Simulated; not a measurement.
An ordered 4-atom cell of SrHfN2 on the rocksalt lattice (R-3m), relaxed with r2SCAN: 3 runs, each a calculation of independent-particle optics. Space group R-3m (No. 166), trigonal; conventional cell a = 3.341 Å, c = 17.711 Å, 14.27 Å³ an atom. Around Sr lie 6 N at 2.63 Å; around Hf lie 6 N at 2.26 Å; around N lie 3 Hf at 2.26 Å and 3 Sr at 2.63 Å. (Calculated; spin-unpolarised; the phase may be known or hypothetical.)

```xyz
4
Lattice="1.6706 0.9645 5.9038 -1.6706 0.9645 5.9038 0.0000 -1.9290 5.9038" Properties=species:S:1:pos:R:3 pbc="T T T"
Sr    1.6706    0.9645    5.9038
Hf    0.0000    0.0000    8.8556
N     0.0000    0.0000    4.1232
N     0.0000    0.0000   13.5880
```

On meshes this coarse, single peaks can be features of the mesh. No local fields, no excitons; the zone sum runs over the cells of the mesh, and ε∞ includes the bands left out of the spectrum. Up to four peaks are listed, those above 15 % of the tallest and inside the complete range; the four can differ from row to row.

```tsv
functional	k mesh	broadening (eV)	scissors (eV)	range (eV)	direct gap on the mesh before scissors (eV)	ε∞ xx	ε∞ yy	ε∞ zz	complete up to (eV)	tallest peaks of mean ε₂ (eV)
PBE	6×6×6	0.1	0.00	0–12	0.86	11.00	11.00	10.85	12.0	6.90 7.60 7.85 8.50
r2SCAN	6×6×6	0.1	0.00	0–12	1.23	8.85	8.85	8.51	12.0	8.10 8.50 9.00 9.65
PBE	6×6×6	0.1	0.98 (to HSE06)	0–12	0.86	8.73	8.73	8.39	12.0	7.90 8.60 8.85 9.50
```

The fundamental gap is indirect (0.28 eV with PBE on 6×6×6); the table holds the direct one.

No spin-orbit coupling is included; it can move band edges with weight on the heavy atoms by tenths of an eV.

Cost: 3 timed runs behind this (inputs of 4 atoms) took 22 to 33 s of wall time each, on 4 threads of Arm Neoverse V1. Launch command: `dft run input.yaml --threads 4 --pin off --max-ram 3686MiB --backend cpu --events-out ev --progress --plain --runs-dir out`. The hosts were shared with other jobs. The program was a development build.
